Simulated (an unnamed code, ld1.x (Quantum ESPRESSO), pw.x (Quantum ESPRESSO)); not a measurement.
From atom to crystal: PAW potential for magnesium (Mg)

```
Element                 : magnesium (Mg)
Generator               : ld1.x (Quantum ESPRESSO) 7.5
Type                    : PAW
Functional              : PBE
Relativity              : scalar-relativistic
Frozen core             : [Ne]
Valence charge          : 2
Reference configuration : 3s2 3p0
Partial waves           : 3s (bound): rcut 2.10, rcutus 2.65 bohr; 3s channel at 1.2 Ry: rcut 2.10, rcutus 2.65 bohr; 3p (bound, empty): rcut 3.10, rcutus 4.78 bohr; 3p channel at 0.25 Ry: rcut 3.10, rcutus 4.78 bohr
Local potential         : all-electron potential smoothed inside 2.30 bohr (lloc = -2)
Core correction         : none
Augmentation charge     : PSQ, inside the norm-conserving radii
```

Atomic tests: cutoffs needed: 6 Ry and 6 Ry (the cutoffs (Ry, on a coarse ladder) from which the occupation-weighted sum of valence levels, in a spherical-Bessel basis at the reference potential, stays within 10 and 1 mRy of its value at 400 Ry); ghost test: no extra level below or beside the all-electron valence levels (s, p, d, f tested) (spherical-Bessel basis up to 400 Ry, 20 bohr box); largest excitation error: -14 meV (all-electron minus pseudo) for 3s0 3p1, out of 5 test configurations.

Crystal test: diamond Mg in pw.x 7.5, no spin, 8³ k-points, Fermi–Dirac smearing 0.01 Ry, cutoffs 40/320 Ry. The reference is all-electron LAPW (unnamed code) with the same functional, mesh and smearing; V0 and B0 come from Birch–Murnaghan fits to the pressures at five volumes. Errors are pseudo minus all-electron; Δ is the rms difference of the E(V) curves that follow from these fits, minima aligned, over ±6 % about the mean V0. Mesh and smearing are coarse, so the numbers serve the comparison and aren't converged zero-temperature values; the lattice is a test structure that the element need not adopt.

All-electron: a0 = 6.869 Å (V0 = 40.52 Å³/atom), B0 = 10.6 GPa.

How far does the potential miss the all-electron equation of state?

mean pressure error (GPa): +0.26; a0 (Å): 6.924; a0 error (%): +0.79; B0 error (%): -2.4; Δ (meV/atom): 2.2. The largest radius (4.78 bohr) exceeds half the bond length (2.81 bohr), so the spheres overlap, which is one possible source of error among others. This is a poor potential for the solid.

```json
{"V (Å³/atom)": "38.538", "P all-electron (GPa)": "0.59", "P pseudo (GPa)": "0.89"}
{"V (Å³/atom)": "39.552", "P all-electron (GPa)": "0.27", "P pseudo (GPa)": "0.55"}
{"V (Å³/atom)": "40.566", "P all-electron (GPa)": "-0.01", "P pseudo (GPa)": "0.24"}
{"V (Å³/atom)": "41.580", "P all-electron (GPa)": "-0.26", "P pseudo (GPa)": "-0.02"}
{"V (Å³/atom)": "42.594", "P all-electron (GPa)": "-0.48", "P pseudo (GPa)": "-0.26"}
```

At the middle volume, how do free energy and pressure move when the wave cutoff is lowered (ecutrho held at 320 Ry)?

```
cutoff (Ry)  shift of F (meV/atom)  shift of P (GPa)
         18                   +0.2             -0.00
         24                   +0.0             +0.00
         32                   +0.0             +0.00
```

The 8 pw.x runs together took about 64 s on one core of a shared server CPU.
